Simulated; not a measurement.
A generator proposed this cell of TaTi₃Ge₈.

Space group C222 (No. 21). a = 5.218 Å, b = 9.195 Å, c = 8.915 Å, α = 90.00°, β = 90.00°, γ = 90.00°
```
atom  site  symmetry       x       y       z
  Ti    4k       ..2  0.2500  0.2500  0.7500
  Ti    2b       222  0.5000  0.0000  0.0000
  Ta    2d       222  0.0000  0.0000  0.5000
  Ge    8l         1  0.2500  0.4170  0.2500
  Ge    4h       .2. 0.0000  0.3330  0.5000
  Ge    4g       .2. 0.5000  0.3330  0.0000
```

All numbers below come from DFT PBE, scalar-relativistic, plane waves, PAW. Settings: cutoff 420 eV, Γ-centred mesh 4×4×2 on the computed 12-atom cell, Gaussian smearing of 0.10 eV; no spin polarisation.

The zero of energy is the elements' standard structures at the same level; no fitted shifts are applied.

Question: How far from equilibrium is it?

Answer: The pressure is -8.0 GPa (the mean over three directions, positive in compression), the largest force is 0.22 eV/Å, and the energy is −0.32 eV/atom against the elements. The shortest distance is 2.69 Å.

Question: Is it a good guess?

Answer: A fair one: relaxing gains under 0.1 eV/atom (the start's value is from the coarse mesh, so the gain is rough) in 10 ionic steps and ends at −0.37 eV/atom on the finer mesh. The symmetry stays C222 (No. 21). The volume per atom shrinks by 9.1 %, from 17.8 to 16.2 Å³. The shortest distance goes from 2.69 Å (Ta–Ge and Ti–Ge) to 2.63 Å (Ti–Ge). Conventional cell: a = 5.070 Å, b = 8.668 Å, c = 8.850 Å. Ti on a site of symmetry 2 has 4 Ge at 2.64–2.65 Å, 6 Ge at 2.90–2.93 Å, 2 Ta at 3.34 Å and 2 Ti at 3.35 Å; around Ta lie 4 Ge at 2.68 Å, 6 Ge at 2.88–2.92 Å and 4 Ti at 3.34 Å; around Ge on a site of symmetry 1 lie 1 Ti at 2.63 Å, 2 Ge at 2.64–2.66 Å, 1 Ta at 2.68 Å, 3 Ge at 2.87–2.96 Å, 3 Ti at 2.90–2.93 Å and 4 Ge at 3.31–3.36 Å; 3 more sites not described.

The last run used a 10×10×4 mesh (in the run's order of axes) for its 12-atom cell and Gaussian smearing of 0.10 eV. These runs have no spin–orbit coupling, which can matter for Ta. The relaxation can't lower the symmetry of the start, and the grade says only how near the guess is to its own end. A later test with randomly moved atoms came back to the same energy, though modes that don't fit the test's cell weren't probed.

Wall time of the runs with 12 atoms in the input, where recorded: PBE single point (2 runs), 2 to 7.2 s each; PBE cell relaxation (2 runs), 11 to 79 s each. They ran on 4 threads of AMD EPYC 9R45 (Zen 5). Launch command: `dft run input.yaml --threads 4 --pin off --max-ram 8192MiB --backend cpu --events-out ev --progress --plain --runs-dir out`. The times give a sense of scale, and aren't a controlled comparison. The hosts were shared, and the program was a development build.
